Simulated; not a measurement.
Molecular dynamics on a 1×1×1 supercell (4 atoms) of AlInAs2 (ordering on zincblende), relaxed with r2SCAN. Forces come from PBE in a plane-wave code: Langevin thermostat and barostat (NPT), 2200 K, steps of 1.5 fs. Computed, non-magnetic; the trajectory is short and the cell small, so nothing here is a converged average. The structure comes from a prototype and may be hypothetical.

```yaml
crystal:
  lattice:
    - [2.0822857806, 1.202208256, 6.808390911]
    - [-2.0822857806, 1.202208256, 6.808390911]
    - [0.0, -2.404416512, 6.808390911]
  atoms:
    - { symbol: Al, position: [1.0002529263, 0.0002529263, 0.0002529263] }
    - { symbol: In, position: [0.499340101, 0.499340101, 0.499340101] }
    - { symbol: As, position: [0.3698769351, 0.3698769351, 0.3698769351] }
    - { symbol: As, position: [0.8805300376, 0.8805300376, 0.8805300376] }
kpoints:
  mp_grid: { grid: [4, 4, 4] }
hamiltonian:
  xc: pbe
scf:
  occupations: { method: fermi_dirac, width: 0.19 }
md:
  ensemble: npt_langevin
  temperature: 2200
  timestep: 1.5
  n_steps: 30
  initial_velocities: maxwell_boltzmann
  seed: 9186
```

Run as `dft run input.yaml --threads 4 --pin off --max-ram 3686MiB --backend cpu --events-out ev --progress --plain --runs-dir out`.

Q: How do temperature and energy develop?

A: The temperature starts at 1650 K, is lowest at step 15 (1243 K, 22.5 fs) and ends at 1980 K. The first value is 3/4 of the setting, since velocities are drawn without the motion of the centre of mass and T is counted over all atoms.

| step | t (fs) | T (K) | free energy F from step 0 (meV/atom) | kinetic energy (meV/atom) | pressure (GPa) | volume (Å³/atom) | largest force (eV/Å) |
| --- | --- | --- | --- | --- | --- | --- | --- |
| 0 | 0 | 1650 | 0.0 | 213.3 | 3.03 | 25.57 | 0.09 |
| 1 | 1.5 | 2275 | 1.6 | 294.1 | 3.41 | 25.57 | 0.32 |
| 2 | 3 | 2530 | 6.0 | 327.0 | 3.61 | 25.58 | 0.62 |
| 3 | 4.5 | 2574 | 13.6 | 332.8 | 3.70 | 25.61 | 0.95 |
| 4 | 6 | 2615 | 24.2 | 338.0 | 3.84 | 25.63 | 1.28 |
| 5 | 7.5 | 2551 | 37.5 | 329.8 | 3.96 | 25.65 | 1.60 |
| 6 | 9 | 2242 | 53.1 | 289.8 | 3.97 | 25.66 | 1.90 |
| 7 | 10.5 | 2040 | 70.7 | 263.6 | 4.03 | 25.69 | 2.21 |
| 8 | 12 | 1761 | 89.4 | 227.7 | 4.08 | 25.71 | 2.51 |
| 9 | 13.5 | 2137 | 110.4 | 276.3 | 4.51 | 25.73 | 2.82 |
| 10 | 15 | 2096 | 133.1 | 270.9 | 4.71 | 25.76 | 3.13 |
| 11 | 16.5 | 1754 | 153.9 | 226.7 | 4.72 | 25.79 | 3.37 |
| 12 | 18 | 1764 | 172.4 | 228.0 | 4.87 | 25.81 | 3.54 |
| 13 | 19.5 | 1381 | 187.7 | 178.5 | 4.75 | 25.85 | 3.63 |
| 14 | 21 | 1322 | 198.7 | 170.9 | 4.71 | 25.90 | 3.63 |
| 15 | 22.5 | 1243 | 207.8 | 160.6 | 4.61 | 25.96 | 3.60 |
| 16 | 24 | 1441 | 215.8 | 186.2 | 4.63 | 26.02 | 3.55 |
| 17 | 25.5 | 1524 | 224.9 | 197.0 | 4.61 | 26.08 | 3.52 |
| 18 | 27 | 1374 | 234.3 | 177.6 | 4.46 | 26.15 | 3.50 |
| 19 | 28.5 | 1395 | 239.0 | 180.3 | 4.31 | 26.21 | 3.41 |
| 20 | 30 | 1465 | 239.7 | 189.4 | 4.12 | 26.29 | 3.25 |
| 21 | 31.5 | 1290 | 240.1 | 166.7 | 3.78 | 26.37 | 3.11 |
| 22 | 33 | 1424 | 240.0 | 184.0 | 3.61 | 26.45 | 2.97 |
| 23 | 34.5 | 1745 | 237.4 | 225.6 | 3.52 | 26.52 | 2.89 |
| 24 | 36 | 1477 | 233.1 | 191.0 | 3.11 | 26.58 | 2.92 |
| 25 | 37.5 | 1641 | 227.8 | 212.1 | 2.93 | 26.64 | 2.92 |
| 26 | 39 | 1874 | 222.6 | 242.2 | 2.72 | 26.73 | 2.99 |
| 27 | 40.5 | 2028 | 216.3 | 262.1 | 2.43 | 26.83 | 3.07 |
| 28 | 42 | 1980 | 208.8 | 255.9 | 2.05 | 26.93 | 3.12 |
| 29 | 43.5 | 2106 | 200.7 | 272.3 | 1.74 | 27.04 | 3.15 |
| 30 | 45 | 1980 | 194.4 | 255.9 | 1.32 | 27.17 | 3.17 |

Positions (Å) and forces (eV/Å) at step 30:
```
cell (Å): 2.125 1.227 6.948; -2.125 1.227 6.948; 0.000 -2.454 6.948
Al   2.396   1.228   6.822    -0.097   0.500   1.121
In  -0.106  -0.120  10.415    -1.987   1.728  -0.413
As   0.294   0.118   7.881    -0.253  -0.394  -1.818
As  -0.247   0.182  18.294     2.337  -1.835   1.110
```

Time and hardware: the PBE dynamics run behind this (4 atoms in its input) took 2.4 min on 4 threads (processor not recorded). The program was a development build.
